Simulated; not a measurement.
Relaxed free-standing sheet of TaO$_{2}$ (a trial structure of the 1T type):

```yaml
crystal:
  lattice:
    - [3.02906, 0.00000, 0.00000]
    - [-1.51453, 2.62325, 0.00000]
    - [0.00000, 0.00000, 32.00000]
  periodic: [true, true, false]
  atoms:
    - { symbol: Ta, position: [0.00000, 0.00000, 0.50000] }
    - { symbol: O, position: [0.33333, 0.66667, 0.53521] }
    - { symbol: O, position: [0.66667, 0.33333, 0.46479] }
```

Computed with DFT PBE+D3(BJ), scalar-relativistic, plane waves, PAW. Cutoff 420 eV; k points 15×15×1 on the computed 3-atom cell (Γ-centred); Gaussian smearing, width 0.10 eV; no spin polarisation. The sheet is isolated along c (Coulomb cut-off).

(1) What do its bands look like near the Fermi level?

Spin-orbit coupling is left out, which matters for the bands of heavy elements. Spin polarisation was left out, and a magnetic state may lie lower.

Answers

(1) Path Γ–M–K–Γ, 16 steps a segment, one row in 2; levels in eV from the Fermi level, bands counted among those of the PAW valence electrons:

| k (1/Å) | point | band 10 | band 11 | band 12 | band 13 | band 14 | band 15 |
| --- | --- | --- | --- | --- | --- | --- | --- |
| 0.000 | Γ | -4.55 | -4.04 | -4.04 | 0.18 | 0.18 | 1.65 |
| 0.150 |  | -4.47 | -4.25 | -4.11 | 0.15 | 0.29 | 1.66 |
| 0.299 |  | -4.84 | -4.31 | -4.25 | 0.07 | 0.60 | 1.69 |
| 0.449 |  | -5.53 | -4.53 | -4.06 | -0.08 | 1.02 | 1.75 |
| 0.599 |  | -6.04 | -4.69 | -4.02 | -0.25 | 1.49 | 1.87 |
| 0.749 |  | -5.96 | -4.74 | -4.16 | -0.43 | 1.96 | 2.06 |
| 0.898 |  | -5.66 | -4.69 | -4.38 | -0.58 | 2.28 | 2.39 |
| 1.048 |  | -5.63 | -4.62 | -4.50 | -0.68 | 2.49 | 2.70 |
| 1.198 | M | -5.89 | -4.59 | -4.50 | -0.72 | 2.58 | 2.82 |
| 1.284 |  | -5.85 | -4.66 | -4.50 | -0.67 | 2.54 | 2.77 |
| 1.371 |  | -5.75 | -4.86 | -4.51 | -0.52 | 2.45 | 2.62 |
| 1.457 |  | -5.64 | -5.15 | -4.54 | -0.29 | 2.29 | 2.43 |
| 1.543 |  | -5.54 | -5.47 | -4.57 | -0.03 | 2.10 | 2.22 |
| 1.630 |  | -5.62 | -5.46 | -4.63 | 0.27 | 1.89 | 2.02 |
| 1.716 |  | -5.57 | -5.40 | -4.69 | 0.57 | 1.67 | 1.83 |
| 1.803 |  | -5.49 | -5.38 | -4.75 | 0.87 | 1.48 | 1.66 |
| 1.889 | K | -5.42 | -5.42 | -4.78 | 1.01 | 1.49 | 1.49 |
| 2.062 |  | -5.61 | -5.34 | -4.68 | 0.82 | 1.16 | 2.08 |
| 2.235 |  | -5.75 | -5.38 | -4.46 | 0.69 | 0.85 | 2.62 |
| 2.408 |  | -5.66 | -5.50 | -4.20 | 0.57 | 0.67 | 2.77 |
| 2.580 |  | -5.66 | -5.35 | -4.02 | 0.36 | 0.72 | 2.46 |
| 2.753 |  | -5.55 | -4.92 | -4.00 | 0.21 | 0.74 | 2.00 |
| 2.926 |  | -4.97 | -4.50 | -4.15 | 0.14 | 0.59 | 1.73 |
| 3.099 |  | -4.44 | -4.32 | -4.14 | 0.16 | 0.32 | 1.66 |
| 3.272 | Γ | -4.55 | -4.04 | -4.04 | 0.18 | 0.18 | 1.65 |

Band gap: none (metal or semimetal).

Timing: the PBE+D3(BJ) single point behind this (3 atoms in its input) took 55 s (wall time) on one thread (processor not recorded). The program was a development build.
